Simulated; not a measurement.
All numbers below come from DFT PBE, scalar-relativistic, plane waves, PAW. All cells share a 420 eV cutoff and Γ-centred k meshes spaced at most about 0.3 Å⁻¹ (about 0.25 or finer for metals, 2π included). Collinear spin in cells that started with moments and kept them past the coarse steps, no spin elsewhere.

All energies are static (0 K, no zero-point motion). All come from trial cells, and lower structures may exist.

Question: Which of these relaxed structures of ScAgF₂ is the lowest in energy?
1.

```
CELL_PARAMETERS angstrom
2.75903 0.00000 0.00000
0.00000 2.75903 0.00000
0.00000 0.00000 9.97767
ATOMIC_POSITIONS crystal
Sc 0.00000 0.00000 0.50000
Ag 0.00000 0.00000 0.00000
F 0.50000 0.50000 0.38243
F 0.50000 0.50000 0.61757
```

2.

```
CELL_PARAMETERS angstrom
3.29478 0.00000 0.00000
-1.64739 2.85336 0.00000
0.00000 0.00000 8.59056
ATOMIC_POSITIONS crystal
Sc 0.00000 0.00000 0.50000
Ag 0.00000 0.00000 0.00000
F 0.00000 0.00000 0.72301
F 0.00000 0.00000 0.27699
```

3.

```
CELL_PARAMETERS angstrom
3.02678 0.00000 0.00000
-1.51339 2.62127 0.00000
0.00000 0.00000 10.47603
ATOMIC_POSITIONS crystal
Sc 0.00000 0.00000 0.00000
Ag 0.00000 0.00000 0.50000
F 0.66667 0.33333 0.12143
F 0.66667 0.33333 0.87857
```

4.

```
CELL_PARAMETERS angstrom
3.05578 0.00000 0.00000
-1.52789 2.64638 0.00000
0.00000 0.00000 19.64400
ATOMIC_POSITIONS crystal
Sc 0.00000 0.00000 0.00000
Sc 0.00000 0.00000 0.50000
Ag 0.66667 0.33333 0.75000
Ag 0.33333 0.66667 0.25000
F 0.33333 0.66667 0.43771
F 0.66667 0.33333 0.93771
F 0.33333 0.66667 0.06229
F 0.66667 0.33333 0.56229
```

Answer: 3. It has space group P-6m2 (No. 187); the next, 4, with space group P6_3/mmc (No. 194), lies 70 meV/atom higher. Largest moments: 3 0.4 μB, 4 no spin, 1 no spin, 2 no spin. Counting F atoms around Ag and Sc (those within 1.25 times the shortest such distance or 1.15 times the sum of covalent radii; a plus sign parts nearer from farther groups; the shortest distance is added where it is long for a bond), the lowest has Sc 6, Ag 6+6 from 4.3 Å and the next has Sc 6, Ag 2 from 3.7 Å.

No dispersion correction is applied, so the spacing and binding between layers, chains or molecules are poorly described (P-6m2, P6_3/mmc, P4/mmm), and this can change margins and order among such cells. Another magnetic order may lie lower. Cells relaxed within their symmetry can be saddle points. Some types were kept out of the candidates beforehand, so the set may lack a known form.

Time and hardware: 4 of the runs behind this (PBE cell relaxation; inputs of 4 to 8 atoms) needed 29 s to 2.1 min of wall time each, on one thread of Intel Xeon Platinum 8488C (Sapphire Rapids). Launch command: `dft run input.yaml --threads 1 --pin off --max-ram 2560MiB --backend cpu --events-out ev --progress --plain --runs-dir out`. The hosts were shared with other jobs. The program was a development build.
